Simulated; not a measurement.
# WP2 in the CdI2-type structure

The computed numbers are results of PBE, scalar-relativistic (no spin polarisation) in a plane-wave PAW code at 420 eV, 12×12×8 k-mesh, Gaussian smearing of 0.05 eV; PAW files: the program's generated set soft_2.

```
W P
1.0
     3.13651    0.00000    0.00000
    -1.56825    2.71630    0.00000
     0.00000    0.00000    5.23366
W P
1 2
Cartesian
  0.0000 0.0000 0.0000
  0.0000 1.8109 1.6788
  1.5683 0.9054 3.5549
```

The start was a prototype's sites filled with these elements. The Crystallography Open Database lists the compound in space groups C2/m, Cmc21, so this is a trial structure.

The cell is relaxed to zero pressure at this level.

The cell has space group P-3m1 (read at 0.01 Å). In it the stress is -0.01, -0.01, 0.02, 0.00, 0.00, 0.00 GPa and the largest force component 0.000 eV/Å. Each change below starts from this cell, without further relaxation. Stress is in GPa, positive in compression, in the order xx, yy, zz, yz, xz, xy; energies are counted from the cell above and are free energies with the smearing's entropy, which match forces and stress in a metal.

Task: What happens when atom 1 (W) is moved by 0.12 Å along x?

Result: The energy changes by 58.6 meV per cell, and the force on it along the shift is -0.980 eV/Å (−F/u = 8.17 eV/Å²). Stress: 0.71, 0.54, 1.27, -0.80, 0.00, 0.00.
| atom | Fx (eV/Å) | Fy | Fz |
| --- | --- | --- | --- |
| W1 | -0.980 | 0.000 | 0.000 |
| P2 | 0.490 | -0.080 | 0.102 |
| P3 | 0.490 | 0.080 | -0.102 |
In a harmonic crystal the energy would rise by −½F·u = ½ × 8.17 × 0.12² eV = 58.8 meV, which matches.

Task: What happens when atom 3 (P) is moved by 0.08 Å along y?

Result: The energy changes by 17.3 meV per cell, and the force on it along the shift is -0.440 eV/Å (−F/u = 5.50 eV/Å²). Stress: -1.04, 1.28, 0.37, 2.87, 0.00, 0.00.
| atom | Fx (eV/Å) | Fy | Fz |
| --- | --- | --- | --- |
| W1 | 0.000 | 0.359 | 0.066 |
| P2 | 0.000 | 0.081 | -0.011 |
| P3 | 0.000 | -0.440 | -0.055 |
In a harmonic crystal the energy would rise by −½F·u = ½ × 5.50 × 0.08² eV = 17.6 meV, which matches.

Task: What stress follows from an engineering strain of 2 % in yz, atoms carried along?

Result: 1.25, -1.10, 0.11, -3.57, 0.00, 0.00 GPa; the energy changes by 10.0 meV per cell.
| atom | Fx (eV/Å) | Fy | Fz |
| --- | --- | --- | --- |
| W1 | 0.000 | 0.000 | 0.000 |
| P2 | 0.000 | -0.174 | -0.011 |
| P3 | 0.000 | 0.174 | 0.011 |
The change of the stress over the strain gives a clamped-atom stiffness of about 178 GPa for this component.
In a harmonic crystal the energy would rise by V(½Cε² − σ₀ε), with σ₀ the stress of the unstrained cell, = 9.9 meV, which matches.

Task: What stress follows from an engineering strain of 3 % in xz, atoms carried along?

Result: 0.29, 0.04, 0.34, -0.23, -5.47, 1.84 GPa; the energy changes by 23.1 meV per cell.
```tsv
atom	Fx (eV/Å)	Fy	Fz
W1	0.000	0.000	0.000
P2	-0.267	-0.007	-0.006
P3	0.267	0.007	0.006
```
The change of the stress over the strain gives a clamped-atom stiffness of about 182 GPa for this component.
In a harmonic crystal the energy would rise by V(½Cε² − σ₀ε), with σ₀ the stress of the unstrained cell, = 22.8 meV, which matches.

Task: All atoms and the cell are disturbed at random:
```
CELL_PARAMETERS angstrom
3.17712 -0.01217 0.01837
-1.59910 2.74364 0.01076
0.03066 0.03843 5.25976
ATOMIC_POSITIONS crystal
W 0.01390 0.99528 0.99740
P 0.31000 0.64611 0.32415
P 0.67609 0.35861 0.67845
```
Give the energy change, the stress and the forces.

Result: 65.6 meV per cell; stress -6.13, -3.57, -4.37, 1.33, -1.52, 1.28 GPa.
| atom | Fx (eV/Å) | Fy | Fz |
| --- | --- | --- | --- |
| W1 | -0.471 | 0.168 | 0.432 |
| P2 | 0.213 | 0.137 | -0.606 |
| P3 | 0.258 | -0.305 | 0.174 |

Task: All atoms and the cell are disturbed at random:
```
CELL_PARAMETERS angstrom
3.09587 0.02977 0.00595
-1.52215 2.72241 0.01455
0.00993 0.03377 5.35463
ATOMIC_POSITIONS crystal
W 0.00225 0.98291 0.01757
P 0.33358 0.65258 0.32286
P 0.66417 0.36452 0.65957
```
Give the energy change, the stress and the forces.

Result: 303.6 meV per cell; stress 0.25, -5.22, -11.07, -1.63, 0.09, -2.00 GPa.
```
atom  Fx (eV/Å)      Fy      Fz
  W1     -0.173   0.360  -2.195
  P2     -0.013  -0.133   0.322
  P3      0.187  -0.227   1.873
```

 Scalar-relativistic only: spin–orbit splittings of the heavy atoms' levels are missing.

Run times: 7 timed runs behind this (PBE single point; inputs of 3 atoms) took 5.7 to 22 s of wall time each (median 15 s), on 2 threads of Arm Neoverse V1. Launch command: `dft run input.yaml --threads 2 --pin off --max-ram 2662MiB --backend cpu --events-out ev --progress --plain --runs-dir out`. The hosts were shared with other jobs. The program was a development build.
